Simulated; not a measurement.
## Ga₅As₃N₂ and its competing phases

All numbers below come from DFT PBE, scalar-relativistic, plane waves, PAW. All cells share a 420 eV cutoff and Γ-centred k meshes spaced at most about 0.3 Å⁻¹ (about 0.25 or finer for metals, 2π included). No spin polarisation.

The zero of energy is the elements' standard structures at the same level (N₂ as a molecule); no fitted shifts are applied.

These are static total energies at zero pressure. The reference form of As is held partly by dispersion forces, which this level lacks.

The competitors are the elements and 4 reference phases of this chemical system (from databases or known types: Ga2AsN, Ga3As, GaAs, GaN), relaxed at the same level; other known phases may be missing.

The candidate was reached from: As and N ordered on zinc blende sites.

```cif
data_structure
_symmetry_space_group_name_H-M 'I-4m2'
_symmetry_Int_Tables_number 119
_cell_length_a 3.7532
_cell_length_b 3.7532
_cell_length_c 25.7501
_cell_angle_alpha 90.000
_cell_angle_beta 90.000
_cell_angle_gamma 90.000
_cell_volume 362.73
loop_
_atom_site_label
_atom_site_type_symbol
_atom_site_symmetry_multiplicity
_atom_site_Wyckoff_symbol
_atom_site_fract_x
_atom_site_fract_y
_atom_site_fract_z
_atom_site_occupancy
Ga1 Ga 4 e 0.50000 0.50000 0.30929 1
Ga2 Ga 4 e 0.00000 0.00000 0.42743 1
Ga3 Ga 2 a 0.00000 0.00000 0.00000 1
As1 As 4 f 0.50000 0.00000 0.36804 1
As2 As 2 c 0.00000 0.50000 0.25000 1
N1 N 4 f 0.00000 0.50000 0.46569 1
```

Task: Where does it stand against these competitors?

Result: Not stable. Its formation energy is -0.145 eV/atom. The lowest competing mixture at this composition is this:

```json
{"phase": "GaAs", "space group": "F-43m (No. 216)", "source": "COD", "share of atoms": "0.6000", "ΔE_f (eV/atom)": "-0.352"}
{"phase": "GaN", "space group": "P6_3mc (No. 186)", "source": "Materials Project", "share of atoms": "0.4000", "ΔE_f (eV/atom)": "-0.443"}
```

The mixture lies at -0.388 eV/atom, and the candidate lies 0.24 eV/atom above it. The candidate matches no cell in the subsets of the Crystallography Open Database and the Materials Project at hand. The margin is far too high for a likely synthesis.
